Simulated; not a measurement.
All numbers below come from DFT PBE, scalar-relativistic, plane waves, PAW. All cells share a 420 eV cutoff and Γ-centred k meshes spaced about 0.3 Å⁻¹ or finer (0.25 for metals, 2π included). No spin polarisation.

All energies are static (0 K, no zero-point motion).

Two forms of GaBiSe4 were relaxed alike.

A.

```yaml
crystal:
  lattice:
    - [5.62300, 0.00000, 0.00000]
    - [0.00000, 4.21893, 0.00000]
    - [-2.18458, 0.00000, 7.05167]
  atoms:
    - { symbol: Ga, position: [0.00000, 0.00000, 0.00000] }
    - { symbol: Bi, position: [0.00000, 0.50000, 0.50000] }
    - { symbol: Se, position: [0.27951, 0.50000, 0.92204] }
    - { symbol: Se, position: [0.72049, 0.50000, 0.07796] }
    - { symbol: Se, position: [0.75446, 0.00000, 0.66371] }
    - { symbol: Se, position: [0.24554, 0.00000, 0.33629] }
```

B.

```yaml
crystal:
  lattice:
    - [6.04789, 0.00000, 0.00000]
    - [0.00000, 3.85523, 0.00000]
    - [-1.20022, 0.00000, 7.09314]
  atoms:
    - { symbol: Ga, position: [0.50000, 0.50000, 0.50000] }
    - { symbol: Bi, position: [0.00000, 0.00000, 0.00000] }
    - { symbol: Se, position: [0.66208, 0.50000, 0.11892] }
    - { symbol: Se, position: [0.33792, 0.50000, 0.88108] }
    - { symbol: Se, position: [0.23375, 0.00000, 0.38514] }
    - { symbol: Se, position: [0.76625, 0.00000, 0.61486] }
```

Question: Which form is favoured at zero pressure, and by what margin per atom?

Answer: A is lower, by 44 meV/atom. A has space group P2/m (No. 10), 27.9 Å³/atom and no gap on its mesh; B has space group P2/m (No. 10), 27.6 Å³/atom and no gap. Counting Se atoms around Bi and Ga (those within 1.25 times the shortest such distance or 1.15 times the sum of covalent radii; a plus sign parts nearer from farther groups), A has Ga 2+4, Bi 6 and B has Ga 4+2, Bi 6. A and B both hold Se–Se pairs. In A, Ga is surrounded by 2 Se at 2.46 Å and 4 Se at 2.79 Å; around Bi lie 6 Se at 2.97–3.05 Å; Se on its first site is surrounded by 1 Se at 2.41 Å, 2 Ga at 2.79 Å and 1 Bi at 3.05 Å; 1 more site not described. In B, Ga is surrounded by 4 Se at 2.56 Å and 2 Se at 3.06 Å; around Bi lie 6 Se at 2.89–3.03 Å; around Se on its first site lie 1 Se at 2.38 Å, 2 Bi at 3.03 Å and 1 Ga at 3.06 Å; 1 more site not described. Both come from trial cells of a structure search, whose lowest cell (P2/c, 33.6 Å³/atom) lies 24 meV/atom below the lower of the two.

Spin–orbit coupling, which can matter for Bi, is left out. The zero gap of P2/m at 27.6 Å³/atom may come from the functional, which often closes small gaps, or the cell may be a true semimetal. Cells relaxed within their symmetry can be saddle points. Some structure types and database cells were kept out of the candidates from the start, so a known form may be missing.

Cost: 3 of the runs behind this (PBE cell relaxation; inputs of 6 to 12 atoms) took 2 to 16 min of wall time each, on 1 to 4 threads of Intel Xeon at 2.7 GHz. Launch command of the longest: `dft run input.yaml --threads 1 --pin off --max-ram 2560MiB --backend cpu --events-out ev --progress --plain --runs-dir out`. The hosts were shared, and the program was a development build.
